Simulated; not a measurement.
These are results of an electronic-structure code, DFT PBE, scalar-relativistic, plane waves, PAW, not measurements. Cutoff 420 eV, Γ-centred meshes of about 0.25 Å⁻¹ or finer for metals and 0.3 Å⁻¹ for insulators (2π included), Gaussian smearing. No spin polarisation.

These are static total energies at zero pressure.

Two forms of NbAl4Ga2 were relaxed alike.

A.

```yaml
crystal:
  lattice:
    - [-2.81786, 2.81786, 3.88001]
    - [2.81786, -2.81786, 3.88001]
    - [2.81786, 2.81786, -3.88001]
  atoms:
    - { symbol: Al, position: [0.50000, 0.50000, 0.50000] }
    - { symbol: Al, position: [0.00000, 0.00000, 0.50000] }
    - { symbol: Al, position: [0.50000, 0.00000, 0.00000] }
    - { symbol: Al, position: [0.00000, 0.50000, 0.00000] }
    - { symbol: Nb, position: [0.50000, 0.50000, 0.00000] }
    - { symbol: Ga, position: [0.50000, 0.00000, 0.50000] }
    - { symbol: Ga, position: [0.00000, 0.50000, 0.50000] }
```

B.

```yaml
crystal:
  lattice:
    - [5.45033, 0.00000, 0.00000]
    - [-2.72517, 4.72013, 0.00000]
    - [0.00000, 0.00000, 5.25960]
  atoms:
    - { symbol: Al, position: [0.50000, 0.00000, 0.50000] }
    - { symbol: Al, position: [0.00000, 0.50000, 0.50000] }
    - { symbol: Al, position: [0.50000, 0.50000, 0.50000] }
    - { symbol: Al, position: [0.00000, 0.00000, 0.00000] }
    - { symbol: Nb, position: [0.00000, 0.00000, 0.50000] }
    - { symbol: Ga, position: [0.33333, 0.66667, 0.00000] }
    - { symbol: Ga, position: [0.66667, 0.33333, 0.00000] }
```

Problem. Which form is favoured at zero pressure, and by what margin per atom?

Solution. A is lower, by 229 meV/atom. A has space group I4/mmm (No. 139), 17.6 Å³/atom and no gap on its mesh; B has space group P6/mmm (No. 191), 19.3 Å³/atom and no gap. Counting all near atoms (those within 1.25 times the shortest distance at each site; a plus sign parts nearer from farther groups; a slash parts the counts of unlike sites), A has Nb 12, Al 10, Ga 10 and B has Nb 8, Al 2+6/6+4, Ga 12. The denser one is the lower, and pressure would at first widen the difference. In A, Al is surrounded by 2 Nb at 2.78 Å, 4 Ga at 2.78 Å and 4 Al at 2.82 Å; Nb has 8 Al at 2.78 Å and 4 Ga at 2.82 Å; around Ga lie 8 Al at 2.78 Å and 2 Nb at 2.82 Å. In B, around Al on a site of symmetry mmm lie 2 Nb at 2.73 Å, 4 Al at 2.73 Å and 4 Ga at 3.06 Å; around Nb lie 8 Al at 2.63–2.73 Å; Ga is surrounded by 9 Al at 3.06–3.15 Å and 3 Ga at 3.15 Å; 1 more site not described. Both come from trial cells of a structure search.

Trial moments fell under 0.15 μB along the way in I4/mmm and P6/mmm; another start might hold them. With atoms moved at random, A came back. B had no clear such test and can be a saddle point.

Wall times, where recorded: PBE single point (2 runs, 7 atoms), 6.3 to 9.4 s each on one thread; PBE cell relaxation (2 runs, 7 atoms), 14 to 27 s each on one thread; PBE phonon run, 8.1 min on 3 threads. They ran on Intel Xeon 6975P-C (Granite Rapids). Launch command of the longest: `dft run input.yaml --threads 3 --pin off --max-ram 7680MiB --backend cpu --events-out ev --progress --plain --runs-dir out`. This isn't a like-for-like benchmark. The hosts were shared, and the program was a development build.
